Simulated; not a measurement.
# Polymorphs of SiSn2B2N2

All numbers below come from DFT PBE, scalar-relativistic, plane waves, PAW. Settings: cutoff 420 eV, Γ-centred meshes spaced at most about 0.3 Å⁻¹, and about 0.25 Å⁻¹ or finer for metals (2π included), Gaussian smearing. No spin polarisation.

Formation energies are uncorrected and refer to the elements' standard structures at the same level (N₂ as a molecule). The references include grey tin.

All energies are static (0 K, no zero-point motion). Larger cells and other orderings weren't all tried, so the list isn't exhaustive.

Invented guesses were relaxed alike, and ends that match in structure were merged. ΔE counts from the first row. Coordination counts B, Si or Sn atoms around N (for each partner element, those within 1.25 times its shortest distance or 1.15 times the sum of covalent radii, where it is the nearest in units of that sum or under 1.3; a plus sign parts groups by distance over the sum of covalent radii).

```csv
#,reached from,type and space group,atoms,Å³/atom,coordination,ΔE (meV/atom),gap on mesh (eV)
1,Al2ZnSe2S2 type (Pm),Pm (No. 6),7,17.4,N 3,0,0.00
2,random cell,P-3m1 (No. 164),7,12.7,N 4,52,0.00
3,"CuC2S2N2 type (P-1), changed on relaxing",C2/m (No. 12),7,19.2,N 1+1,211,0.00
```

The lowest: Space group Pm (No. 6), monoclinic, a = 6.283 Å, b = 2.798 Å, c = 7.095 Å, β = 102.1°. Si is surrounded by 3 N at 1.74–1.80 Å and 1 Sn at 2.66 Å; around Sn on its first site lie 2 B at 2.49 Å, 1 Si at 2.66 Å and 2 Sn at 2.80 Å; Sn on its second site has 2 B at 2.31–2.32 Å; B on its first site is surrounded by 2 N at 1.54 Å and 1 Sn at 2.31 Å; around N on its first site lie 1 B at 1.44 Å and 2 Si at 1.74 Å; 2 more sites not described. Its energy over the elements is +0.12 eV/atom. It can't be a ground state, since the elements alone are lower. An observed structure of this formula, if there is one, may be missing.

```cif
data_structure
_symmetry_space_group_name_H-M 'Pm'
_symmetry_Int_Tables_number 6
_cell_length_a 6.2830
_cell_length_b 2.7981
_cell_length_c 7.0951
_cell_angle_alpha 90.000
_cell_angle_beta 102.070
_cell_angle_gamma 90.000
_cell_volume 121.98
loop_
_atom_site_label
_atom_site_type_symbol
_atom_site_symmetry_multiplicity
_atom_site_Wyckoff_symbol
_atom_site_fract_x
_atom_site_fract_y
_atom_site_fract_z
_atom_site_occupancy
Si1 Si 1 a 0.43849 0.00000 0.34617 1
Sn1 Sn 1 a 0.87023 0.00000 0.39454 1
Sn2 Sn 1 b 0.86786 0.50000 0.87279 1
B1 B 1 b 0.52077 0.50000 0.68210 1
B2 B 1 b 0.05908 0.50000 0.18990 1
N1 N 1 b 0.29344 0.50000 0.24548 1
N2 N 1 a 0.45012 0.00000 0.60238 1
```

The second: Space group P-3m1 (No. 164), trigonal, a = 2.994 Å, c = 11.430 Å. Si has 6 N at 1.96 Å; around Sn lies 1 N at 2.14 Å; B is surrounded by 3 B at 1.74 Å; around N lie 3 Si at 1.96 Å and 1 Sn at 2.14 Å. Counting B, Si or Sn atoms around N, the first has N 3 and the second has N 4. The second holds B–B nets (shortest 1.74 Å); in the first the shortest B–B distance is 2.80 Å. Cells relaxed within their symmetry can be saddle points. Some structure types and database cells were kept out of the candidates from the start, so a known form may be missing.
